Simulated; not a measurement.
## LaSi2: the change of energy above given cell and pressure with volume ratio

Results calculated with an electronic-structure code, not measured. Plane-wave density functional theory, PAW datasets, Gaussian smearing 0.05 eV: equation of state, the given zero-pressure cell scaled in volume with shape and atoms relaxed.

The cell before it is scaled or strained (space group I4_1/amd, No. 141):
```
cell vectors (Å)
  -2.1960     2.1960     6.8042
   2.1960    -2.1960     6.8042
   2.1960     2.1960    -6.8042
atoms (fractions of the cell vectors)
La  0.00000  0.00000  0.00000
La  0.75000  0.25000  0.50000
Si  0.41420  0.41420  0.00000
Si  0.16420  0.66420  0.50000
Si  0.33580  0.83580  0.50000
Si  0.58580  0.58580  0.00000
```

Settings of every row: functional r2SCAN; exact exchange fraction 0; fraction rule fixed; exchange screening 0 Å⁻¹; dispersion none; spin treatment none; moment partition spheres; spin axis none; wave cutoff 500 eV; k mesh 8x8x8.

Atom hubbard u: 0 on all atoms.

Limits: no spin-orbit coupling, which matters for these elements.

| row | volume ratio | V (Å³/atom) | energy above given cell (meV per atom) | pressure (GPa) |
| --- | --- | --- | --- | --- |
| 1 | 0.96 | 21 | 9.6 | 3.64 |
| 2 | 0.98 | 21.438 | 2.28 | 1.72 |
| 3 | 1 | 21.876 | 0 | -0.03 |
| 4 | 1.02 | 22.313 | ? | ? |
| 5 | 1.04 | 22.751 | 8.69 | -3.03 |

Question: what energy above given cell and pressure should row 4 give?

Worked fit of energy above given cell. Take u = (V_r/V)^(2/3) − 1 with V_r = 21.657 Å³ an atom, which is twice the finite (Eulerian) strain; such expansions in the strain, on which the Birch-Murnaghan equation of state is built, carry the rest volume and the bulk modulus. The shown rows have u = 0.02075, 0.0068, -0.00669, -0.03232. Least squares give energy above given cell = 0.54 + 167.34 × u + 12979.3 × u² meV per atom; a straight line predicts inner rows, each left out in turn, worse (root mean square 5.7 against 0.0038 meV per atom). All shown rows lie on it to the printed digit. Its lowest point lies at u = -0.0064, or V = 21.87 Å³ an atom, and the curvature there gives the bulk modulus with shape and atoms relaxed, B = (4/9)(1 + u)² E″(u)/V = 83.4 GPa. The withheld row has u = -0.0197, so the fit gives 0.54 + 167.34 × (-0.0197) + 12979.3 × (-0.0197)² = 2.28 meV per atom.

The calculation gave 2.29 meV per atom. The fit lies 0.01 meV per atom (0.1 % of the column's range) below it, one unit of the last digit.

Worked fit of pressure. Take u = (V_r/V)^(2/3) − 1 with V_r = 21.657 Å³ an atom, which is twice the finite (Eulerian) strain; such expansions in the strain, on which the Birch-Murnaghan equation of state is built, carry the rest volume and the bulk modulus. The shown rows have u = 0.02075, 0.0068, -0.00669, -0.03232. Least squares give pressure = 0.823 + 129.32 × u + 311.9 × u² GPa; a straight line predicts inner rows, each left out in turn, worse (root mean square 0.14 against 0.0057 GPa). All shown rows lie on it to the printed digit. The pressure vanishes at u = -0.0065, or V = 21.87 Å³ an atom, and there the bulk modulus with shape and atoms relaxed is B = −V dP/dV = (2/3)(1 + u) dP/du = 83 GPa. The withheld row has u = -0.0197, so the fit gives 0.823 + 129.32 × (-0.0197) + 311.9 × (-0.0197)² = -1.60 GPa.

The calculation gave -1.61 GPa. The fit lies 0.01 GPa (0.15 % of the column's range) above it, one unit of the last digit.

Time and hardware: 5 of the runs behind this (r2SCAN fixed-volume relaxation; inputs of 6 atoms) needed 13 to 15 s of wall time each (median 14 s), on 8 threads of Arm Neoverse V2. Launch command: `dft run input.yaml --threads 8 --pin off --max-ram 12288MiB --backend cpu --events-out ev --progress --plain --runs-dir out`. The hosts were shared with other jobs. The program was a development build.
